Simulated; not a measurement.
An input:

```yaml
crystal:
  lattice:
    - [0.0, 2.5125686141, 2.5125686141]
    - [2.5125686141, 0.0, 2.5125686141]
    - [2.5125686141, 2.5125686141, 0.0]
  atoms:
    - { symbol: Mn, position: [0.125, 0.125, 0.125], spin: 3.0 }
    - { symbol: Mn, position: [0.875, 0.875, 0.875], spin: 3.0 }
hamiltonian:
  xc: r2scan
  pseudopotentials:
    kind: paw
    paw:
      Mn: "pseudopotentials/Mn.paw"
basis:
  ecutwfc: 500
  fft_grid_basis: typed
kpoints:
  mp_grid: { grid: [11, 11, 11], shift: [0, 0, 0] }
magnetization:
  spin_polarized: true
scf:
  occupations: { method: fermi_dirac, width: 0.05 }
relax:
  max_steps: 60
  f_tol: 0.01
  cell: {}
```

and its output:

```
Engine: dft, x86_64-unknown-linux-gnu
Pseudopotentials: kind: paw
Pseudopotential: Mn, paw, valence charge 15, recommended cutoff 500 eV (meta_gga) 
Functional definition: r2SCAN
  parameter k0 = 0.174
  parameter k1 = 0.065
  parameter a1 = 4.9479
  exchange = r2scan_x(k0 = k0, k1 = k1, a1 = a1)
  correlation = r2scan_c
Crystal: 2 atoms, lattice volume = 31.724 Å³
Basis set: ecut = 500 eV, 821 PW (Γ), exchange–correlation on 108×108×108 points (64 copies of the dense FFT grid, shifted against one another)
Bands: 22, of which v1, the nominal top of the filled ones, is band 15 counted from 1 (14 counted from 0)
Symmetry: 48 space group operations
Space group: Fd-3m (ITA 227), of the structure as read, at distance tolerance 3.2e-5 Å
Magnetic group: BNS 227.128 (UNI 1630), of the structure as read, at distance tolerance 3.2e-5 Å
k-points: 56 of 1331
Non-local potential: Mn, projectors of the file, l = 0: 3, l = 1: 2, l = 2: 3, l = 3: 1
PAW form: soft (Blöchl's): semilocal exchange-correlation on the pseudo side does not see the compensation charge
PAW frozen core: Mn, regenerated for the run's functional (the file was generated under x = pbe(κ = 0.804, μ = 0.2195149727645171), c = pbe(β = 0.06672455060314922))
PAW one-centre angular grid: Mn, 590 points (default); XC on 160 Gauss nodes
Initial density: superposition of atomic densities (chi_scale 0.1, normalization cell)
Starting moments: Σ|m| = 6 μB on 2 of 2 sites
Initial wavefunctions: pseudopotential atomic-orbital guess
Functional: x = r2scan, c = r2scan; τ floored in thin density (d = 2e-4 eV/Å³)
iter 1 solved again at ethr=7.24e-4 eV; its pass at ethr=3.10e-3 eV (dr2=2.17e-1 eV) is discarded
SCF iter   1: F=—  HF=-7800.234628 eV  |F-HF|=—  |Δ(HF+E_count)|=         —  Δρ=3.60e-2 (↑3.60e-2 ↓1.16e-2)  dr2=2.97e-1  dr2_τ=1.26e-2  dr2_m=9.33e-2  M=5.407 μB ∫|m|=5.471 μB  β_m=1.00  ethr=7.24e-4  ⟨swp⟩=2.7  Hψ=14154  notcnv=0
Mixer restart at iter 1: flushing history
eigensolver tolerance schedule calibrated: the retry pair's looser diagonalisation under-reported the residual by θ = 0.27 (0.43/decade); ethr = c·dr2/N_el runs at the constant in force after the calibration composes with the one it found (an armed cap, an earlier calibration), c = 5.5e-3
spin=Collinear: Kerker preconditioning applied to the charge; magnetization (m = ρ↑ − ρ↓) channel mixes plain (no charge-response kernel on spin).
...
SCF iter  12: F=-7804.184056 eV  HF=-7804.184056 eV  |F-HF|=3.64e-12  |Δ(HF+E_count)|=  2.73e-12  Δρ=4.47e-9 (↑4.47e-9 ↓3.46e-9)  dr2=6.73e-15  dr2_τ=1.80e-16  dr2_m=8.75e-17  M=0.000 μB ∫|m|=0.000 μB  ethr=1.00e-12  ⟨swp⟩=3.7  Hψ=8976  notcnv=0
the starting moments were not kept: the SCF closed with an absolute magnetisation of 1.2e-8 μB, where they sum to 6 μB in size (2 sites). That is at most 0.1 of that sum. Measured as dr2_m measures the in/out step, that magnetisation stands 5.6e-17 eV from none, at or under the dr2_threshold of 2.0e-11 eV: it is no larger than a step whose dr2_m would equal this threshold.
SCF 7 converged in 12 iterations: F = -7804.184056 eV  dr2 = 6.73e-15
relax step   7: F+E_penalty+E_count = -7804.18405646 eV  Δ(F+E_penalty+E_count) = -5.002e-11 eV  max|allowed force component| = 2.035e-16 eV/Å  Δτ_max = 0.0000 Å  P = -0.000 GPa  Ω = 29.318 Å³  stress off target by 2.96e-4 GPa  SCF on the basis re-selected at this cell (its energy is not comparable with the rows above)  (12 SCF iters)
basis re-selected at this cell: Δ(F+E_penalty+E_count) = -5.002e-11 eV, ΔP = -0.000 GPa vs the last step (what re-selecting the basis moved, of the pressure what is left beyond the Pulay correction that the steps carried, after the strain that the cell walked since its last selection, with what the two solves' SCF thresholds leave and, on support functions, any second-order correction that the steps lacked; it is no measure of the basis error at this ecutwfc). This SCF's stress stands 2.96e-4 GPa from its target on what of the cell is left free (relax.cell.stress_tol is 5.00e-2 GPa) and its largest allowed force component is 2.04e-16 eV/Å (relax.f_tol is 1.00e-2 eV/Å): within both
SCF converged after 12 iterations
Stability not checked: this state was not tested for a lower state beside it, because the mixer in use, unlike msr1, does not test its closes by its own steps (another_mixer; see scf.mixing.algorithm and scf.lower_state_search)
Magnetization: 0.0000 μB (15.0000 up, 15.0000 down)
Absolute magnetization: 0.0000 μB (∫|ρ↑−ρ↓|, with the PAW one-centre terms)
Spin contamination: 0.0000 ħ² per cell (⟨S²⟩ above its minimum at these occupations)
Per-site moments (μB) at R_I (Å): [(3.8386558781135405e-9, 0.8742945625525133), (3.83865596645382e-9, 0.8742945625525133)]
Free energy (F): -7804.184056 eV
Harris-Foulkes:  -7804.184056 eV  (|F-HF|=3.64e-12)
Internal energy: -7804.175159 eV  (E = F + TS)
E sigma→0 (E₀):  -7804.179608 eV
Entropy (-TS):   -0.008898 eV (-4.449 meV/atom)
Fermi energy:    13.513255 eV
--- Per-component energies (eV) ---
  E_band       = -540.442081
  E_kinetic    = 620.634347
  E_local      = -4292.023005  (includes V_loc(G=0)·N_el)
  E_nonlocal   = 483.364285
  E_hartree    = 1789.192790
  E_xc         = -220.873212
  E_vxc        = -326.023404  (∫ρ·V_xc dr)
  E_paw        = -2618.310819  (= ΣΔE_a)
  E_vpaw       = -627.555664  (= ΣTr[D̂ρ^β])
  E_aug_tail   = -0.000009  (compensation charges beyond the density's cutoff)
  E_vtau       = 22.775795  (kinetic-family band-sum trace: ∫τ·v_τ [+ j·A + Jᵃ·Aᵃ] dr)
  E_ewald      = -3565.593449
  E_core_change = -0.566086  (= ΣΔE_core)
  E_smearing   = -0.008898  (= −TS)
  E_closure    = -0.000000  (closes the sum)
  Σ components = -7804.184056   (vs F -7804.184056, Δ=0.00e0)
--- Forces (eV/Å), atoms counted from 1 ---
  atom   1  Mn    -0.00000000    -0.00000000     0.00000000
  atom   2  Mn     0.00000000     0.00000000    -0.00000000
  max |Σ_I F_I| component: 5.55e-17 eV/Å
--- Stress (GPa, compression-positive) ---
       -0.000296       0.000000       0.000000
        0.000000      -0.000296       0.000000
        0.000000       0.000000      -0.000296
  P = ⅓ Tr σ = -0.0003 GPa (-0.003 kbar)
--- Relaxed structure (5 steps of the walk, 5 accepted, 2 SCFs on fresh bases) ---
  F+E_penalty+E_count = -7804.18405646 eV   max|allowed force component| = 2.035e-16 eV/Å   (the final SCF, on the basis selected at the relaxed cell)
  cell:  # Å, volume = 29.3184 Å³
    - [-1.5883215610790416e-34, 2.447390065651974, 2.447390065651974]
    - [2.447390065651974, -1.2989219364283187e-33, 2.447390065651974]
    - [2.447390065651974, 2.447390065651974, 2.5667936615711533e-33]
  atoms:
    - { symbol: Mn, position: [0.125, 0.125, 0.125] }
    - { symbol: Mn, position: [0.8749999999999999, 0.8749999999999999, 0.8750000000000003] }
```

Command:

```sh
dft run input.yaml --threads 1 --pin off --max-ram 3584MiB --backend cpu --events-out ev --progress --plain --runs-dir out
```

On 1 thread of Intel(R) Xeon(R) Platinum 8259CL CPU @ 2.50GHz (Skylake/Cascade Lake) (shared host) this took about 130 s of wall time and 130 s of CPU time.
